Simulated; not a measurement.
# The perfect armchair BP nanoribbon (N = 7, H edges), part 2 of 3

Aim: is the armchair BP nanoribbon (N = 7, H edges) a metal or a semiconductor?

DFT PBE, plane waves, PAW; relaxation of a wire's period (the session's first sound run).

So far. Step 2 (Relaxation of atoms and period): The cell's length comes to 5.584 Å with spin left out.

## (3) The wire at its relaxed period

This step: DFT PBE, plane waves, PAW; bands of a perfect wire.

At the relaxed period the bands are computed along the axis; those that cross an energy going forward count the channels that a perfect wire would open there.

Contents of input.yaml:

```yaml
crystal:
  lattice:
    - [19.055, 0.0, 0.0]
    - [0.0, 7.0, 0.0]
    - [0.0, 0.0, 5.5840588805]
  atoms:
    - { symbol: B, position: [0.246748382, 0.5, 0.000150641] }
    - { symbol: B, position: [0.41555629, 0.5, 0.001769121] }
    - { symbol: B, position: [0.58444371, 0.5, 0.001769121] }
    - { symbol: B, position: [0.753251618, 0.5, 0.000150641] }
    - { symbol: P, position: [0.250499809, 0.5, 0.324643468] }
    - { symbol: P, position: [0.415770706, 0.5, 0.335059808] }
    - { symbol: P, position: [0.584229294, 0.5, 0.335059808] }
    - { symbol: P, position: [0.749500191, 0.5, 0.324643468] }
    - { symbol: H, position: [0.186684173, 0.5, 0.452407187] }
    - { symbol: H, position: [0.813315827, 0.5, 0.452407187] }
    - { symbol: B, position: [0.331798459, 0.5, 0.503079495] }
    - { symbol: B, position: [0.5, 0.5, 0.503040966] }
    - { symbol: B, position: [0.668201541, 0.5, 0.503079495] }
    - { symbol: P, position: [0.331157114, 0.5, 0.836614699] }
    - { symbol: P, position: [0.5, 0.5, 0.835215213] }
    - { symbol: P, position: [0.668842886, 0.5, 0.836614699] }
    - { symbol: H, position: [0.191669046, 0.5, 0.897756809] }
    - { symbol: H, position: [0.808330954, 0.5, 0.897756809] }
kpoints:
  mp_grid: { grid: [1, 1, 15] }
  band_path: { path: ["Γ", Z], npoints: 90 }
scf:
  occupations: { method: fermi_dirac, width: 0.05 }
hamiltonian:
  xc: pbe
output:
  dos: { e_range: [-5, 4] }
  write_potential: true
  write_density: true
  volumetric_format: npy
```

On the command line:

```sh
$ dft run input.yaml --threads 4 --pin off --max-ram 16384MiB --backend cpu --events-out ev --progress --plain --runs-dir out
```

Numbers of over 12 decimals in the logs are rounded to 6 here.

What it wrote:

```text
[...]
Crystal: 18 atoms, lattice volume = 744.830 Å³
Basis set: ecut = 420 eV, 14571 PW (Γ)
Bands: 48, of which v1, the nominal top of the filled ones, is band 30 counted from 1 (29 counted from 0)
Symmetry: 4 space group operations
[...]
k-points: 8 of 15 (time reversal used)
[...]
SCF iter   1: F=—  HF=-6444.368901 eV  |F-HF|=—  |Δ(HF+E_count)|=         —  Δρ=1.61e-3  dr2=4.64e-2  ethr=1.77e-3  ⟨swp⟩=9.0  Hψ=2374  notcnv=0  defer=43
[...]
SCF iter   8: F=-6444.384116 eV  HF=-6444.384116 eV  |F-HF|=5.85e-8  |Δ(HF+E_count)|=   1.15e-6  Δρ=1.90e-6  dr2=2.66e-8  ethr=1.67e-10  ⟨swp⟩=22.2  Hψ=2894  notcnv=0
SCF 1 converged in 8 iterations: F = -6444.384116 eV  dr2 = 2.66e-8
[...]
NSCF: frozen V_eff on 91 k-points
WARN: The output density's exchange-correlation potential varies sharply where the density is thin. Do not read a vacuum level from v_tot or v_xc, or from such a field of the output density. On a cell that repeats whose density bears no net charge and no dipole along the vacuum's axis use v_es (v_loc + v_h of the components); under efield.dipole_correction with no amplitude use v_es + v_field, which holds any externa [...]
SCF converged after 8 iterations
Free energy (F): -6444.384116 eV
[...]
Internal energy: -6444.384116 eV  (E = F + TS)
E sigma→0 (E₀):  -6444.384116 eV
Entropy (-TS):   -0.000001 eV (-0.000 meV/atom)
Fermi energy:    -1.211637 eV
[...]
--- Band table (eV; the first three rows and the last of 8) ---
  k-point 0: bands = [... 26 lower, -2.9741, -2.5191, -1.9761, -1.8855, -0.5290, -0.5013, -0.2354, 0.7755, ... 14 higher]
  k-point 1: bands = [... 26 lower, -2.9675, -2.6180, -2.0903, -1.9350, -0.4642, -0.4058, -0.1114, 0.7415, ... 14 higher]
  k-point 2: bands = [... 26 lower, -2.9491, -2.8652, -2.3549, -2.0688, -0.3645, -0.1156, 0.2109, 0.6497, ... 14 higher]
  k-point 7: bands = [... 26 lower, -3.9029, -3.4172, -3.1308, -2.7785, 0.0437, 0.5117, 1.0085, 1.4076, ... 14 higher]
```

It took 67 s on 4 threads of Arm Neoverse V1, shared host; peak memory 2.1 GiB.

Numbers from this step:

```
band gap : 1.357 eV
```

Electronic bands along the path, in eV, zero at the Fermi level:

| point | band 27 | band 28 | band 29 | band 30 | band 31 | band 32 | band 33 | band 34 |
| --- | --- | --- | --- | --- | --- | --- | --- | --- |
| Γ | -1.76 | -1.31 | -0.76 | -0.67 | 0.68 | 0.71 | 0.98 | 1.99 |
| halfway | -2.22 | -1.77 | -1.62 | -1.21 | 1.11 | 1.54 | 1.83 | 2.23 |
| Z | -2.76 | -2.16 | -1.97 | -1.56 | 1.25 | 1.76 | 2.18 | 2.62 |

The gap is 1.36 eV, with spin left out.

The path shows a direct gap of 1.36 eV (valence top at Γ, conduction bottom at Γ).

## (4) At a strained period, period over the relaxed period 0.96, k-mesh 1×1×12

This step: DFT PBE, plane waves, PAW; relaxation at a fixed period.

The period is set to 0.96 times the relaxed one and the atoms relax within it: strain changes bond lengths and angles, which shifts the bands against each other. Against the first PBE run of this kind, the mesh along the wire has 12 points against 15.

The cell differs from the one that the last finished run ended in (c 5.584 → 5.361 Å).

input.yaml: that of step 3 with these lines changed.

```diff
@@ -4,3 +4,3 @@
     - [0.0, 7.0, 0.0]
-    - [0.0, 0.0, 5.5840588805]
+    - [0.0, 0.0, 5.3606965252]
   atoms:
@@ -25,3 +25,3 @@
 kpoints:
-  mp_grid: { grid: [1, 1, 15] }
+  mp_grid: { grid: [1, 1, 12] }
   band_path: { path: ["Γ", Z], npoints: 90 }
@@ -31,6 +31,6 @@
   xc: pbe
+relax:
+  max_steps: 40
+  f_tol: 0.02
 output:
-  dos: { e_range: [-5, 4] }
-  write_potential: true
-  write_density: true
-  volumetric_format: npy
+  stress: true
```

What it wrote:

```text
Warning: output.stress: scf.convergence.dr2_threshold = 1e-7 eV (the SCF's general default) is looser than the 1.8e-9 eV advised for a printed stress (1e-10 eV for each atom of the cell: 18). What an SCF threshold leaves in a stress goes as its square root, and in the free energy as the threshold itself, and one threshold admits the most on a small cell: [figures from the program's tests cut] Every solve of this run  [...]
[...]
Crystal: 18 atoms, lattice volume = 715.037 Å³
Basis set: ecut = 420 eV, 13981 PW (Γ), exchange–correlation on 256×96×72 points (8 copies of the dense FFT grid, shifted against one another)
Bands: 48, of which v1, the nominal top of the filled ones, is band 30 counted from 1 (29 counted from 0)
Symmetry: 4 space group operations
[...]
k-points: 7 of 12 (time reversal used)
[...]
SCF iter   1: F=—  HF=-6443.821580 eV  |F-HF|=—  |Δ(HF+E_count)|=         —  Δρ=1.71e-3  dr2=5.34e-2  ethr=1.77e-3  ⟨swp⟩=9.4  Hψ=2146  notcnv=0  defer=38
[...]
SCF iter   6: F=-6443.834927 eV  HF=-6443.834916 eV  |F-HF|=1.05e-5  |Δ(HF+E_count)|=   2.92e-5  Δρ=2.18e-5  dr2=5.26e-6  ethr=1.67e-8  ⟨swp⟩=5.3  Hψ=1136  notcnv=0
SCF 1 converged in 6 iterations: F = -6443.834927 eV  dr2 = 5.26e-6
[...]
relax step   1: F+E_penalty+E_count = -6443.83492684 eV  Δ(F+E_penalty+E_count) = +0.000e0 eV  max|allowed force component| = 1.085e0 eV/Å  Δτ_max = 0.0000 Å  (6 SCF iters, dr2 threshold 1.00e-5 eV, accepted)
[...]
SCF iter   6: F=-6443.974846 eV  HF=-6443.974846 eV  |F-HF|=1.62e-7  |Δ(HF+E_count)|=   1.97e-6  Δρ=1.78e-5  dr2=2.58e-6  ethr=6.91e-8  ⟨swp⟩=4.7  Hψ=992  notcnv=0
SCF 2 converged in 6 iterations: F = -6443.974846 eV  dr2 = 2.58e-6
[...]
relax step   2: F+E_penalty+E_count = -6443.97484622 eV  Δ(F+E_penalty+E_count) = -1.399e-1 eV  max|allowed force component| = 5.382e-1 eV/Å  Δτ_max = 0.0606 Å  (6 SCF iters, dr2 threshold 7.36e-5 eV, accepted)
SCF iter   1: F=—  HF=-6444.034121 eV  |F-HF|=—  |Δ(HF+E_count)|=         —  Δρ=3.34e-3  dr2=6.31e-2  ethr=1.09e-3  ⟨swp⟩=5.7  Hψ=844  notcnv=0  defer=71
[...]
SCF iter   6: F=-6444.019183 eV  HF=-6444.019183 eV  |F-HF|=3.10e-7  |Δ(HF+E_count)|=   2.79e-6  Δρ=1.55e-5  dr2=2.47e-6  ethr=3.02e-8  ⟨swp⟩=5.0  Hψ=1116  notcnv=0
SCF 3 converged in 6 iterations: F = -6444.019183 eV  dr2 = 2.47e-6
relax step   3: F+E_penalty+E_count = -6444.01918310 eV  Δ(F+E_penalty+E_count) = -4.434e-2 eV  max|allowed force component| = 5.167e-2 eV/Å  Δτ_max = 0.0532 Å  (6 SCF iters, dr2 threshold 1.81e-5 eV, accepted)
SCF iter   1: F=—  HF=-6444.019547 eV  |F-HF|=—  |Δ(HF+E_count)|=         —  Δρ=1.51e-4  dr2=1.30e-4  ethr=1.42e-6  ⟨swp⟩=3.1  Hψ=742  notcnv=0  defer=67
[...]
SCF iter   5: F=-6444.019429 eV  HF=-6444.019429 eV  |F-HF|=4.78e-9  |Δ(HF+E_count)|=   5.06e-8  Δρ=2.40e-6  dr2=4.24e-8  ethr=1.67e-10  ⟨swp⟩=5.9  Hψ=1155  notcnv=0
SCF 4 converged in 5 iterations: F = -6444.019429 eV  dr2 = 4.24e-8
relax step   4: F+E_penalty+E_count = -6444.01942924 eV  Δ(F+E_penalty+E_count) = -2.461e-4 eV  max|allowed force component| = 1.147e-2 eV/Å  Δτ_max = 0.0018 Å  (5 SCF iters, accepted)
[...]
the band table was solved once a step of the walk had ended and its energy, with any forces and stress, was formed, with the checks that follow a solve (2610 applications of the Hamiltonian). They found nothing against the state; the energy, forces and stress were not computed again (output.eigenvalues in the input reference)
[...]
SCF converged after 5 iterations
Free energy (F): -6444.019429 eV
[...]
Internal energy: -6444.019429 eV  (E = F + TS)
E sigma→0 (E₀):  -6444.019429 eV
Entropy (-TS):   -0.000001 eV (-0.000 meV/atom)
Fermi energy:    -1.021468 eV
[...]
--- Forces (eV/Å), atoms counted from 1 ---
  atom   1  B     -0.01146565     0.00000000    -0.00308733
  atom   2  B      0.00082721     0.00000000    -0.00010504
  atom   3  B     -0.00082721     0.00000000    -0.00010504
  atom   4  B      0.01146565     0.00000000    -0.00308733
  atom   5  P     -0.00691469     0.00000000     0.00448462
  atom   6  P      0.00100872     0.00000000    -0.00029529
  atom   7  P     -0.00100872     0.00000000    -0.00029529
  atom   8  P      0.00691469     0.00000000     0.00448462
  atom   9  H      0.00715128     0.00000000    -0.00473174
  atom  10  H     -0.00715128     0.00000000    -0.00473174
  atom  11  B      0.00148948     0.00000000    -0.00127820
  atom  12  B      0.00000000     0.00000000    -0.00131214
  atom  13  B     -0.00148948     0.00000000    -0.00127820
  atom  14  P      0.00133300     0.00000000     0.00192299
  atom  15  P      0.00000000     0.00000000     0.00179091
  atom  16  P     -0.00133300     0.00000000     0.00192299
  atom  17  H      0.01032722     0.00000000     0.00286223
  atom  18  H     -0.01032722     0.00000000     0.00286223
  max |Σ_I F_I| component: 2.32e-5 eV/Å
--- Stress (GPa, compression-positive) ---
       -0.010824       0.000000       0.000000
        0.000000       0.314000       0.000000
        0.000000       0.000000       4.020772
  P = ⅓ Tr σ = 1.4413 GPa (14.413 kbar)
--- Band table (eV; the first three rows and the last of 7) ---
  k-point 0: bands = [... 26 lower, -2.9726, -2.1792, -1.8031, -1.6696, -0.3674, -0.2604, 0.0204, 1.0237, ... 14 higher]
  k-point 1: bands = [... 26 lower, -2.9589, -2.3559, -1.8710, -1.8693, -0.2256, -0.1617, 0.2341, 0.9556, ... 14 higher]
  k-point 2: bands = [... 26 lower, -2.9211, -2.7551, -2.2817, -2.0501, -0.1276, 0.2568, 0.7434, 0.7861, ... 14 higher]
  k-point 6: bands = [... 26 lower, -3.8874, -3.2932, -3.1170, -2.7217, 0.1007, 0.6455, 1.0200, 1.7668, ... 14 higher]
--- Relaxed structure (4 steps of the walk, 4 accepted, 0 SCFs on fresh bases) ---
  F+E_penalty+E_count = -6444.01942924 eV   max|allowed force component| = 1.147e-2 eV/Å
  atoms:
    - { symbol: B, position: [0.242659, 0.5, -0.00522407] }
    - { symbol: B, position: [0.414484, 0.5, -0.000839083] }
    - { symbol: B, position: [0.585516, 0.5, -0.000839083] }
    - { symbol: B, position: [0.757341, 0.5, -0.00522407] }
    - { symbol: P, position: [0.246590, 0.5, 0.328677] }
    - { symbol: P, position: [0.414751, 0.5, 0.337738] }
    - { symbol: P, position: [0.585249, 0.5, 0.337738] }
    - { symbol: P, position: [0.753410, 0.5, 0.328677] }
    - { symbol: H, position: [0.184623, 0.5, 0.471888] }
    - { symbol: H, position: [0.815377, 0.5, 0.471888] }
    - { symbol: B, position: [0.329756, 0.5, 0.499793] }
    - { symbol: B, position: [0.500000, 0.5, 0.500394] }
    - { symbol: B, position: [0.670244, 0.5, 0.499793] }
    - { symbol: P, position: [0.329036, 0.5, 0.839724] }
    - { symbol: P, position: [0.500000, 0.5, 0.837731] }
    - { symbol: P, position: [0.670964, 0.5, 0.839724] }
    - { symbol: H, position: [0.189034, 0.5, 0.879789] }
    - { symbol: H, position: [0.810966, 0.5, 0.879789] }
```

It took 73 s on 4 threads; peak memory 2.1 GiB; 4.8 min of CPU time.

The steps of the relaxation:

| step | energy less that of the first step (eV) | largest force component (eV/Å) |
| --- | --- | --- |
| 1 | 0.0000 | 1.0854 |
| 2 | -0.1399 | 0.5382 |
| 3 | -0.1843 | 0.0517 |
| 4 | -0.1845 | 0.0115 |

Forces are held to the 4 operations that the run works with; a distortion that breaks them can't arise in this run.

The atoms that moved most (Å):

| atom | dx | dy | dz | length |
| --- | --- | --- | --- | --- |
| H10 | 0.039 | 0.000 | 0.104 | 0.112 |
| H9 | -0.039 | 0.000 | 0.104 | 0.112 |
| H18 | 0.050 | 0.000 | -0.096 | 0.109 |
| H17 | -0.050 | 0.000 | -0.096 | 0.109 |
| B1 | -0.078 | 0.000 | -0.029 | 0.083 |
| B4 | 0.078 | 0.000 | -0.029 | 0.083 |
| P8 | 0.074 | 0.000 | 0.022 | 0.078 |
| P5 | -0.074 | 0.000 | 0.022 | 0.078 |

Final coordinates:

```xyz
18
Lattice="19.0550 0.0000 0.0000 0.0000 7.0000 0.0000 0.0000 0.0000 5.3607" Properties=species:S:1:pos:R:3
B     4.6239    3.5000   -0.0280
B     7.8980    3.5000   -0.0045
B    11.1570    3.5000   -0.0045
B    14.4311    3.5000   -0.0280
P     4.6988    3.5000    1.7619
P     7.9031    3.5000    1.8105
P    11.1519    3.5000    1.8105
P    14.3562    3.5000    1.7619
H     3.5180    3.5000    2.5296
H    15.5370    3.5000    2.5296
B     6.2835    3.5000    2.6792
B     9.5275    3.5000    2.6825
B    12.7715    3.5000    2.6792
P     6.2698    3.5000    4.5015
P     9.5275    3.5000    4.4908
P    12.7852    3.5000    4.5015
H     3.6020    3.5000    4.7163
H    15.4530    3.5000    4.7163
```

This step gave:

```yaml
band_gap: 1.302 eV
```

Electronic bands along the path, in eV, zero at the Fermi level:

| point | band 27 | band 28 | band 29 | band 30 | band 31 | band 32 | band 33 | band 34 |
| --- | --- | --- | --- | --- | --- | --- | --- | --- |
| Γ | -1.95 | -1.16 | -0.78 | -0.65 | 0.65 | 0.76 | 1.04 | 2.05 |
| halfway | -2.20 | -1.86 | -1.69 | -1.29 | 1.05 | 1.51 | 1.83 | 2.40 |
| Z | -2.87 | -2.27 | -2.10 | -1.70 | 1.12 | 1.67 | 2.04 | 2.79 |

The gap is 1.30 eV, against 1.36 eV under PBE at the relaxed period.

## (5) Strain along the wire, period over the relaxed period 0.98, k-mesh 1×1×11

The period is set to 0.98 times the relaxed one and the atoms relax within it: strain changes bond lengths and angles, which shifts the bands against each other. Against the first PBE run of this kind, the mesh along the wire has 11 points against 15.

The cell differs from the one that the last finished run ended in (c 5.361 → 5.472 Å).

input.yaml: that of step 4 with these lines changed.

```diff
@@ -4,3 +4,3 @@
     - [0.0, 7.0, 0.0]
-    - [0.0, 0.0, 5.3606965252]
+    - [0.0, 0.0, 5.4723777029]
   atoms:
@@ -25,3 +25,3 @@
 kpoints:
-  mp_grid: { grid: [1, 1, 12] }
+  mp_grid: { grid: [1, 1, 11] }
   band_path: { path: ["Γ", Z], npoints: 90 }
```

What it wrote:

```text
[...]
Crystal: 18 atoms, lattice volume = 729.933 Å³
Basis set: ecut = 420 eV, 14255 PW (Γ), exchange–correlation on 256×96×80 points (8 copies of the dense FFT grid, shifted against one another)
Bands: 48, of which v1, the nominal top of the filled ones, is band 30 counted from 1 (29 counted from 0)
Symmetry: 4 space group operations
[...]
- { symbol: H, position: [0.814298, 0.5, 0.462216] }
    - { symbol: B, position: [0.330825, 0.5, 0.501541] }
    - { symbol: B, position: [0.5, 0.5, 0.501849] }
    - { symbol: B, position: [0.669175, 0.5, 0.501541] }
    - { symbol: P, position: [0.330147, 0.5, 0.838074] }
    - { symbol: P, position: [0.5, 0.5, 0.836362] }
    - { symbol: P, position: [0.669853, 0.5, 0.838074] }
    - { symbol: H, position: [0.190414, 0.5, 0.888641] }
    - { symbol: H, position: [0.809586, 0.5, 0.888641] }
[key lines of the parts left out:]
SCF converged after 5 iterations
Free energy (F): -6444.295144 eV
Fermi energy:    -1.131355 eV
P = ⅓ Tr σ = 0.7475 GPa (7.475 kbar)
```

Run time: 74 s. Hardware: 4 threads; peak memory 2.2 GiB; 4.9 min of CPU time.

Step by step:

| step | energy less that of the first step (eV) | largest force component (eV/Å) |
| --- | --- | --- |
| 1 | 0.0000 | 0.4715 |
| 2 | -0.0323 | 0.2358 |
| 3 | -0.0418 | 0.0218 |
| 4 | -0.0418 | 0.0041 |

The run keeps the 4 symmetry operations that it works with, so distortions that break them were not tested.

The atoms that moved most (Å):

| atom | dx | dy | dz | length |
| --- | --- | --- | --- | --- |
| H9 | -0.019 | 0.000 | 0.054 | 0.057 |
| H10 | 0.019 | 0.000 | 0.054 | 0.057 |
| H18 | 0.024 | 0.000 | -0.050 | 0.055 |
| H17 | -0.024 | 0.000 | -0.050 | 0.055 |
| B4 | 0.038 | 0.000 | -0.014 | 0.041 |
| B1 | -0.038 | 0.000 | -0.014 | 0.041 |
| P5 | -0.037 | 0.000 | 0.011 | 0.038 |
| P8 | 0.037 | 0.000 | 0.011 | 0.038 |

Final coordinates:

```cif
data_structure
_symmetry_space_group_name_H-M 'P 1'
_symmetry_Int_Tables_number 1
_cell_length_a 19.0550
_cell_length_b 7.0000
_cell_length_c 5.4724
_cell_angle_alpha 90.000
_cell_angle_beta 90.000
_cell_angle_gamma 90.000
_cell_volume 729.93
loop_
_atom_site_label
_atom_site_type_symbol
_atom_site_fract_x
_atom_site_fract_y
_atom_site_fract_z
_atom_site_occupancy
B1 B 0.24474 0.50000 0.99751 1
B2 B 0.41504 0.50000 0.00060 1
B3 B 0.58496 0.50000 0.00060 1
B4 B 0.75526 0.50000 0.99751 1
P5 P 0.24858 0.50000 0.32665 1
P6 P 0.41528 0.50000 0.33628 1
P7 P 0.58472 0.50000 0.33628 1
P8 P 0.75142 0.50000 0.32665 1
H9 H 0.18570 0.50000 0.46222 1
H10 H 0.81430 0.50000 0.46222 1
B11 B 0.33082 0.50000 0.50154 1
B12 B 0.50000 0.50000 0.50185 1
B13 B 0.66918 0.50000 0.50154 1
P14 P 0.33015 0.50000 0.83807 1
P15 P 0.50000 0.50000 0.83636 1
P16 P 0.66985 0.50000 0.83807 1
H17 H 0.19041 0.50000 0.88864 1
H18 H 0.80959 0.50000 0.88864 1
```

The gap is 1.38 eV, against 1.36 eV under PBE at the relaxed period.

## (6) At a strained period, period over the relaxed period 1.02, k-mesh 1×1×11

The period is set to 1.02 times the relaxed one and the atoms relax within it: strain changes bond lengths and angles, which shifts the bands against each other. Against the first PBE run of this kind, the mesh along the wire has 11 points against 15.

The cell differs from the one that the last finished run ended in (c 5.472 → 5.696 Å).

input.yaml: that of step 5 with these lines changed.

```diff
@@ -4,3 +4,3 @@
     - [0.0, 7.0, 0.0]
-    - [0.0, 0.0, 5.4723777029]
+    - [0.0, 0.0, 5.6957400581]
   atoms:
```

What it wrote:

```text
[...]
Crystal: 18 atoms, lattice volume = 759.726 Å³
Basis set: ecut = 420 eV, 14863 PW (Γ), exchange–correlation on 256×96×80 points (8 copies of the dense FFT grid, shifted against one another)
Bands: 48, of which v1, the nominal top of the filled ones, is band 30 counted from 1 (29 counted from 0)
Symmetry: 4 space group operations
[...]
- { symbol: H, position: [0.812481, 0.5, 0.442786] }
    - { symbol: B, position: [0.332587, 0.5, 0.504269] }
    - { symbol: B, position: [0.5, 0.5, 0.503861] }
    - { symbol: B, position: [0.667413, 0.5, 0.504269] }
    - { symbol: P, position: [0.331974, 0.5, 0.835377] }
    - { symbol: P, position: [0.5, 0.5, 0.834240] }
    - { symbol: P, position: [0.668026, 0.5, 0.835377] }
    - { symbol: H, position: [0.192742, 0.5, 0.907024] }
    - { symbol: H, position: [0.807258, 0.5, 0.907024] }
[key lines of the parts left out:]
SCF converged after 3 iterations
Free energy (F): -6444.299565 eV
Fermi energy:    -1.281730 eV
P = ⅓ Tr σ = -0.5001 GPa (-5.001 kbar)
```

The job ended after 73 s (4 threads; peak memory 2.2 GiB; 4.8 min of CPU time).

The steps of the relaxation:

| step | energy less that of the first step (eV) | largest force component (eV/Å) |
| --- | --- | --- |
| 1 | 0.0000 | 0.3494 |
| 2 | -0.0270 | 0.1782 |
| 3 | -0.0337 | 0.0135 |
| 4 | -0.0337 | 0.0134 |

Forces are held to the 4 operations that the run works with; a distortion that breaks them can't arise in this run.

The atoms that moved most (Å):

| atom | dx | dy | dz | length |
| --- | --- | --- | --- | --- |
| H10 | -0.016 | 0.000 | -0.055 | 0.057 |
| H9 | 0.016 | 0.000 | -0.055 | 0.057 |
| H18 | -0.020 | 0.000 | 0.053 | 0.057 |
| H17 | 0.020 | 0.000 | 0.053 | 0.057 |
| B1 | 0.035 | 0.000 | 0.015 | 0.038 |
| B4 | -0.035 | 0.000 | 0.015 | 0.038 |
| P5 | 0.033 | 0.000 | -0.011 | 0.035 |
| P8 | -0.033 | 0.000 | -0.011 | 0.035 |

Final coordinates:

```xyz
18
Lattice="19.0550 0.0000 0.0000 0.0000 7.0000 0.0000 0.0000 0.0000 5.6957" Properties=species:S:1:pos:R:3
B     4.7366    3.5000    0.0161
B     7.9262    3.5000    0.0144
B    11.1288    3.5000    0.0144
B    14.3184    3.5000    0.0161
P     4.8064    3.5000    1.8381
P     7.9301    3.5000    1.9026
P    11.1249    3.5000    1.9026
P    14.2486    3.5000    1.8381
H     3.5732    3.5000    2.5220
H    15.4818    3.5000    2.5220
B     6.3374    3.5000    2.8722
B     9.5275    3.5000    2.8699
B    12.7176    3.5000    2.8722
P     6.3258    3.5000    4.7581
P     9.5275    3.5000    4.7516
P    12.7292    3.5000    4.7581
H     3.6727    3.5000    5.1662
H    15.3823    3.5000    5.1662
```

The gap is 1.32 eV, against 1.36 eV under PBE at the relaxed period.

(Continued in part 3 of 3.)

[Logs are printed without paths, hosts, clocks, repeated set-up lines and the standing remarks that a program may print on its own settings, such as how far it seeks lower states.]

[Hosts, paths, dates, database ids (printed as entryN), source tags and the programs' standing remarks are cut or masked in the printed files.]
